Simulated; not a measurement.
**Two states of HRuWCl₄**

```
CELL_PARAMETERS angstrom
0.08025 0.03512 3.97876
4.33047 -4.22325 2.03727
4.27610 4.24914 -1.86693
ATOMIC_POSITIONS crystal
W 0.03393 0.01098 0.97569
H 0.54393 0.02509 0.97393
Cl 0.39368 0.77363 0.31350
Cl 0.11036 0.66734 0.79862
Cl 0.81829 0.20378 0.65248
Cl 0.04056 0.35775 0.18922
Ru 0.65659 0.68781 0.07833
```

Single point with r2SCAN, with U_eff = 1.13 eV on W d (all-electron-ortho-atomic projectors). Cutoff 500 eV, PAW datasets, 5×3×3 (shifted by 0.5, 0, 0 steps) k mesh, gaussian filling (width 0.1282 eV).

State A: W1 up, Ru7 down (collinear spin). State B: W1 up, Ru7 up (collinear spin).

Problem. Which state is lower, and how do they differ?

Solution. State A is lower by 13.9 meV an atom at zero smearing; in free energy at this smearing B lies +13.0 meV an atom from A.

| state | free energy (meV/atom) | largest moment in a small sphere (μB) | net moment (μB/cell) | gap on mesh (eV) | pressure (GPa) | largest force (eV/Å) |
| --- | --- | --- | --- | --- | --- | --- |
| A | 0.0 | 0.81 | 1.00 | 0.33 | 6.6 | 8.37 |
| B | 13.0 | 0.88 | 2.96 | 0.12 | 6.9 | 8.90 |

Origin: a cell with a point defect, so it need not be a known compound. Caveats: an odd or shifted mesh can miss the band edges, so this level's true gap may be smaller; no spin-orbit coupling, which can shift this gap by tenths of an eV; atoms or cell far from equilibrium; the gap is not wide against the smearing; the k mesh is coarse if the cell is a metal.

Time and hardware: of two timed runs behind this (inputs of 7 atoms), the shorter needed 2.7 min of wall time and the longer 3.5 min, on one thread (processor not recorded). The program was a development build.
